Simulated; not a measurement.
**Single run: LuGe2Pd2**

The input file (plane waves):

```yaml
crystal:
  lattice:
    - [0.0, 4.124431, 0.0]
    - [4.124431, 0.0, 0.0]
    - [2.062215, 2.062215, -5.00482]
  atoms:
    - { symbol: Ge, position: [0.37, 0.37, 0.26] }
    - { symbol: Ge, position: [0.63, 0.63, 0.74] }
    - { symbol: Lu, position: [0.0, 0.0, 0.0] }
    - { symbol: Pd, position: [0.75, 0.25, 0.5] }
    - { symbol: Pd, position: [0.25, 0.75, 0.5] }
  symmetry: { tolerance: 0.0003 }
kpoints:
  mp_grid: { grid: [5, 5, 5], shift: [0, 0, 0] }
magnetization:
  spin_polarized: false
scf:
  occupations: { method: tetrahedron }
hamiltonian:
  pseudopotentials: { kind: paw }
  xc: pbe
basis:
  ecutwfc: 420
output:
  forces: true
  stress: true
  eigenvalues: true
```

The command:

```bash
dft run input.yaml --threads 1 --pin off --max-ram 2560MiB --backend cpu --events-out ev --progress --plain --runs-dir out
```

Origin of the cell: a known structure type with other elements, at an estimated volume, so it need not be a known compound.

Output (shortened):

```
SCF iter   1: F=—  HF=-37271.035581 eV  Δρ=2.65e-3  dr2=4.52e-3  defer=3
SCF iter   2: F=—  HF=-37271.030604 eV  Δρ=1.45e-3  dr2=1.75e-3  defer=48
SCF iter   3: F=—  HF=-37271.030565 eV  Δρ=5.65e-4  dr2=3.98e-4  defer=48
SCF iter   4: F=—  HF=-37271.030514 eV  Δρ=2.83e-4  dr2=9.25e-5  defer=48
SCF iter   5: F=—  HF=-37271.030448 eV  Δρ=1.92e-4  dr2=2.87e-5  defer=48
SCF iter   6: F=—  HF=-37271.030443 eV  Δρ=3.88e-5  dr2=1.25e-6  defer=48
SCF iter   7: F=—  HF=-37271.030444 eV  Δρ=1.59e-5  dr2=2.20e-7  defer=48
SCF iter   8: F=-37271.030445 eV  HF=-37271.030445 eV  Δρ=6.13e-6  dr2=3.52e-8
SCF 1 converged in 8 iterations: F = -37271.030445 eV  dr2 = 3.52e-8
SCF converged after 8 iterations
Stability not checked: this state was not tested for a lower state beside it, because cold or Methfessel-Paxton smearing, or corrected tetrahedra, fill the levels in a way that the test cannot read (fill_not_monotonic; […]
Free energy (F): -37271.030445 eV
Harris-Foulkes:  -37271.030445 eV  (|F-HF|=7.91e-8)
Internal energy: -37271.030605 eV  (E = F + TS)
E sigma→0 (E₀):  -37271.030445 eV
Entropy (-TS):   0.000159 eV (0.032 meV/atom)
Fermi energy:    17.275179 eV
--- Per-component energies (eV) ---
  E_band       = -402.517428
  E_kinetic    = 1679.850747
  E_local      = -14362.809672  (includes V_loc(G=0)·N_el)
  E_nonlocal   = 1847.590223
  E_hartree    = 6093.116514
  E_xc         = -713.058469
  E_vxc        = -819.609067  (∫ρ·V_xc dr)
  E_paw        = -18915.769288  (= ΣΔE_a)
  E_vpaw       = -933.788645  (= ΣTr[D̂ρ^β])
  E_aug_tail   = 0.001059  (compensation charges beyond the density's cutoff)
  E_ewald      = -12899.951718
  E_smearing   = 0.000159  (= −TS)
  Σ components = -37271.030445   (vs F -37271.030445, Δ=0.00e0)
--- Forces (eV/Å), atoms counted from 1 ---
  atom   1  Ge     0.000000     0.000000     2.778511
  atom   2  Ge    -0.000000    -0.000000    -2.778511
  atom   3  Lu     0.000000    -0.000000     0.000000
  atom   4  Pd     0.000000    -0.000000    -0.000000
  atom   5  Pd    -0.000000     0.000000     0.000000
  max |Σ_I F_I| component: 9.16e-16 eV/Å
--- Stress (GPa, compression-positive) ---
       16.876250      -0.000000      -0.000000
       -0.000000      16.876250      -0.000000
       -0.000000      -0.000000       8.065877
  P = ⅓ Tr σ = 13.9395 GPa (139.395 kbar)
```

Caveats: forces and stress under tetrahedra may miss the slope of the energy; no moments, though an odd count or open d shells may carry them; no spin-orbit coupling, though heavy elements are present; the k mesh is coarse if the cell is a metal.

Time: 3.4 s of wall time on 1 CPU thread(s) of a shared host, from the program's own first density.
